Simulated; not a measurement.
115In nuclear quadrupole resonance in InP3 at a changed volume

Cell: a COD entry, relaxed with PBE at fixed cell and then changed (volume scaled by 1.06, ions relaxed).

Space group R-3m:H (No. 166); a = 7.5951, c = 10.0789 Å, γ = 120.00°.

| site | Wyckoff | site symmetry | x | y | z |
| --- | --- | --- | --- | --- | --- |
| In | 6c | 3m | 0.0000 | 0.0000 | 0.2738 |
| P | 18h | .m | 0.1858 | 0.8142 | 0.6128 |

One atom of each set is listed; the run and its k-mesh use a cell of 8 atoms with edges of 5.52, 5.52, 5.52 Å.

Computed with an electronic-structure code: DFT, PBE, plane waves and PAW, scalar-relativistic, 420 eV cutoff, Γ-centred 9×9×9 k-points, Fermi–Dirac smearing 0.05 eV.

115In: I = 9/2, Q = 772.0 mb (year-2017 value). Static lattice, zero field.

Problem. The simulated lines lie at 4.06, 8.13, 12.2, 16.3 MHz. What are |C_Q|, η and |V_zz| at In?

Solution. For I = 9/2 and η = 0 the lines are |C_Q|/24 times 1, 2, 3 and 4; η shifts the lowest up most. Here |C_Q| = 97.5 MHz, η = 0.00 and |V_zz| = 5.22 × 10²¹ V/m². The calculation gives V_zz positive; the lines don't show the sign. The site has 6 P at 2.70–2.95 Å.

An axis of threefold or higher order runs through In, so V_zz lies along it and η is zero.

With no gap above 0.1 eV, as in a metal, the gradients can converge slowly in k. Without spin–orbit coupling (the program notes it for In) the gradients can shift by some per cent, and by up to a factor of two, as the program warns.

Timing: the run behind this (8 atoms in its input) took 66 s of wall time on one thread of Intel Xeon Platinum 8488C (Sapphire Rapids), with a peak memory of 0.78 GiB. The command was `dft run input.yaml --threads 1 --pin off --max-ram 3072MiB --backend cpu --events-out ev --progress --plain --runs-dir out`. The host was shared, so the time is rough. The program was a development build.
